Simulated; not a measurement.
CaS (rocksalt), relaxed with r2SCAN. It is cubic, Fm-3m (No. 225); conventional cell a = 5.696 Å, 23.10 Å³ an atom. Around Ca lie 6 S at 2.85 Å; around S lie 6 Ca at 2.85 Å.

The axes x, y and z are those of this cell:
```
Ca S
1.0
     0.00000    2.84795    2.84795
     2.84795    0.00000    2.84795
     2.84795    2.84795    0.00000
Ca S
1 1
Direct
  0.00000 0.00000 0.00000
  0.50000 0.50000 0.50000
```

Unstrained: The PBE gap is indirect, 2.363 eV (Γ to X), below the direct gap of 3.169 eV at X. The r2SCAN gap is indirect, 2.801 eV (Γ to X), below the direct gap of 3.629 eV at X. HSE06 gives an indirect gap of 3.411 eV, from Γ to X; the least direct gap is 4.317 eV at X. Meshes: PBE 8×8×8, r2SCAN 8×8×8, HSE06 6×6×6. Strains are changes of length per length, and xy shears are angles. After each strain the atoms were relaxed again with r2SCAN within the symmetry that the strain leaves, so tilts or polar shifts that break it weren't tested; points keep the names that they have in the unstrained zone. Calculated for a static, non-magnetic cell.

Problem. One strain changed the r2SCAN stress by xx +3.68, yy +3.68, zz +3.68, xy -1.84, xz -1.84, yz -1.84 GPa (compression positive) and the gap by -0.284 eV (PBE), -0.295 eV (r2SCAN), -0.306 eV (HSE06). Which kind of strain was it, and roughly how large?

Solution. Epitaxial -4.0 % in the plane normal to [111], free normal strain +2.71 %. The pattern of the stress gives the kind; the size needs the stiffness, so it is an estimate.

Problem. One strain changed the r2SCAN stress by xx +0.12, yy +0.12, zz +0.70 GPa (compression positive) and the gap by -0.015 eV (PBE), -0.016 eV (r2SCAN), -0.016 eV (HSE06). Which kind of strain was it, and roughly how large?

Solution. Uniaxial -0.5 % along z, other directions held. The pattern of the stress gives the kind; the size needs the stiffness, so it is an estimate.

Problem. Estimate what xy shear, engineering strain (angle) +5.0 % does to the gap.

Solution. PBE: the gap goes from 2.363 to 2.216 eV (-0.147 eV); with r2SCAN the top three valence levels at Γ, degenerate before, become 1+1+1 from the top over 270 meV. r2SCAN: the gap goes from 2.801 to 2.647 eV (-0.154 eV). HSE06: the gap goes from 3.411 to 3.254 eV (-0.157 eV). The r2SCAN energy rises by 6.6 meV an atom.

Problem. Estimate what uniaxial +1.0 % along x, other directions held does to the gap.

Solution. PBE: the gap goes from 2.363 to 2.382 eV (+0.019 eV). r2SCAN: the gap goes from 2.801 to 2.819 eV (+0.018 eV). HSE06: the gap goes from 3.411 to 3.432 eV (+0.021 eV). The r2SCAN energy rises by 1.0 meV an atom.

Problem. Apply isotropic -0.5 % on every length. How far does the gap move, against the unstrained cell?

Solution. PBE: the gap goes from 2.363 to 2.329 eV (-0.034 eV). r2SCAN: the gap goes from 2.801 to 2.766 eV (-0.035 eV). HSE06: the gap goes from 3.411 to 3.374 eV (-0.037 eV). The r2SCAN energy rises by 1.0 meV an atom.

The meshes of the hybrids are coarse, so their gaps aren't converged to the digits shown.

The splittings at Γ are without spin-orbit coupling, which regroups them where it is of like size.

Wall-clock times with 2 atoms in the input: PBE single point (6 runs), 0.37 to 0.78 s each; r2SCAN single point (6 runs), 0.64 to 1.7 s each; HSE06 single point (6 runs), 12 to 18 s each. They ran on 4 threads of Intel Xeon 6975P-C (Granite Rapids). Launch command: `dft run input.yaml --threads 4 --pin off --max-ram 4608MiB --backend cpu --events-out ev --progress --plain --runs-dir out`. This isn't a like-for-like benchmark. The hosts were shared with other jobs. The program was a development build.
